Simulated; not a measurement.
**LuN (rocksalt) under strain**

LuN in the rocksalt structure, relaxed with r2SCAN in a PAW code. Space group Fm-3m (No. 225), cubic; a = 4.738 Å in the conventional setting, 13.29 Å³ an atom. Lu has 6 N at 2.37 Å; N has 6 Lu at 2.37 Å.

The axes x, y and z are those of this cell:
```
CELL_PARAMETERS angstrom
0.00000 2.36891 2.36891
2.36891 0.00000 2.36891
2.36891 2.36891 0.00000
ATOMIC_POSITIONS crystal
Lu 0.00000 0.00000 0.00000
N 0.50000 0.50000 0.50000
```

Unstrained: The HSE06 gap is indirect, 0.847 eV (Γ to X), below the direct gap of 1.582 eV at X. Meshes: HSE06 6×6×6. Strains are changes of length per length. After each strain the atoms were relaxed again with r2SCAN within the symmetry that the strain leaves, so tilts or polar shifts that break it weren't tested; points keep the names that they have in the unstrained zone. Calculated for a static, non-magnetic cell.

Changes of the least gap in eV (an overlap counts as a negative gap):

| strain | volume change (%) | space group | HSE06 |
| --- | --- | --- | --- |
| uniaxial +1.15 % along x | +1.2 | I4/mmm | +0.015 |

Uniaxial +1.15 % along x, other directions held. HSE06: the gap goes from 0.847 to 0.862 eV (+0.015 eV); with HSE06 the top three valence levels at Γ, degenerate before, become 2+1 from the top over 39 meV.

The runs are scalar-relativistic, without spin-orbit coupling.

The meshes of the hybrids are coarse, so their gaps aren't converged to the digits shown.

The splittings at Γ are without spin-orbit coupling, which regroups them where it is of like size or larger.

Time and hardware: of two timed runs behind this (HSE06 single point; inputs of 2 atoms), the shorter needed 2.6 min of wall time and the longer 3.1 min, on 2 to 4 threads (processor not recorded). Launch command of the longer: `dft run input.yaml --threads 2 --pin off --max-ram 2211MiB --backend cpu --events-out ev --progress --plain --runs-dir out`. The program was a development build.
